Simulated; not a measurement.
# Ga2BAs3: balancing the decomposition

These are results of an electronic-structure code, DFT PBE, scalar-relativistic, plane waves, PAW, not measurements. All cells share a 420 eV cutoff and Γ-centred k meshes spaced at most about 0.3 Å⁻¹ (2π included). No spin polarisation.

Formation energies are uncorrected and refer to the elements' standard structures at the same level.

These are static total energies at zero pressure. The reference form of As is held partly by dispersion forces, which this level lacks.

A trial structure of Ga2BAs3 (reached from: Ga and B ordered on zinc blende sites; relaxed: space group I-4m2 (No. 119), a = 3.807 Å, c = 16.666 Å) has a formation energy of -0.078 eV/atom. At its composition the lowest mixture among the elements and 4 reference phases computed alike (others may be missing) consists of these:

```
       phase             source  ΔE_f (eV/atom)
  As (solid)            element          -0.001
 B6As (R-3m)  Materials Project          -0.174
GaAs (F-43m)                COD          -0.352
```

The lowest database cell of As (-0.001) lies slightly below the reference, hence the non-zero entry.

Task: Write the balanced decomposition and find its energy per atom, per formula unit and per mole of formula units.

Result: Balancing Ga, B and As gives 6 Ga2BAs3 → 5 As + B6As + 12 GaAs. The left side holds 36 atoms, and the products take 5/36 (As), 7/36 (B6As) and 24/36 (GaAs) of them. The mixture therefore lies at 5/36 × (-0.001) + 7/36 × (-0.174) + 24/36 × (-0.352) = -0.269 eV/atom. The reaction energy is -0.269 − (-0.078) = -0.191 eV/atom. Times 6 atoms that is -1.146 eV per Ga2BAs3, and times 96.485 it is -111 kJ per mole of Ga2BAs3. Decomposition is downhill, so the trial structure is unstable against this mixture.
